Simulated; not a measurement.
The elements of this relaxed trial crystal are hidden behind letters.

```
lattice vectors (Å)
   3.1522   -4.4553    0.0000
   3.1522    4.4553    0.0000
   0.0000    0.0000    3.1476
fractional positions
X 0.0000 0.5000 0.5000
X 0.5000 0.0000 0.5000
X 0.0000 0.0000 0.0000
Z 0.5000 0.5000 0.0000
Q 0.2524 0.7476 0.0000
Q 0.7446 0.7446 0.5000
Q 0.2554 0.2554 0.5000
Q 0.7476 0.2524 0.0000
```

Theory: DFT PBE, scalar-relativistic, plane waves, PAW. Plane waves to 420 eV, a 6×6×10 mesh through Γ for the 8-atom cell and 0.10 eV Gaussian smearing; no spin polarisation.

```
Space group                               : Cmmm (No. 65)
Conventional cell                         : a = 6.304 Å, b = 8.911 Å, c = 3.148 Å
Volume per atom                           : 11.05 Å³
Density                                   : 9.59 g/cm³
Energy over the elements                  : −0.35 eV/atom
Gap on the 6×6×10 mesh of the 8-atom cell : 0 eV (a metal)
```

Energies are uncorrected and count from the elements' standard states at the same level.

**Question.** X is a d-block element of period 5, Z is a d-block element of period 6 and Q is a p-block element of period 2. Which elements are they?

**Answer.** X = Nb, Z = W, Q = C, so the formula is Nb3WC4. Density times volume gives a mean mass of 9.59 × 11.05/1.6605 = 63.8 u per atom, and this set has 63.8 u. Nb on a site of symmetry 2/m is surrounded by 6 C at 2.23 Å, 8 Nb at 3.15 Å and 4 W at 3.15 Å; around W lie 6 C at 2.20–2.21 Å, 2 W at 3.15 Å and 10 Nb at 3.15 Å; C on a site of symmetry m2m is surrounded by 1 W at 2.21 Å and 5 Nb at 2.23–2.25 Å; 2 more sites not described. Other sets within the hints have nearly the same mass, so mass alone doesn't settle it; this one was computed.

These runs have no spin–orbit coupling, which can matter for W. A later test with randomly moved atoms came back to the same energy, though modes that don't fit the test's cell weren't probed. Another cell of the same search, in P6_3/mmc, lies 15 meV/atom lower, so this cell isn't the stable form at this level.

Wall-clock times, where recorded: PBE single point (8 atoms), 25 s; PBE cell relaxation (3 runs, 8 to 16 atoms), 16 s to 2.2 min each. They ran on one thread of Arm Neoverse V2. Launch command: `dft run input.yaml --threads 1 --pin off --max-ram 2560MiB --backend cpu --events-out ev --progress --plain --runs-dir out`. The times give a sense of scale, and aren't a controlled comparison. The hosts were shared, and the program was a development build.
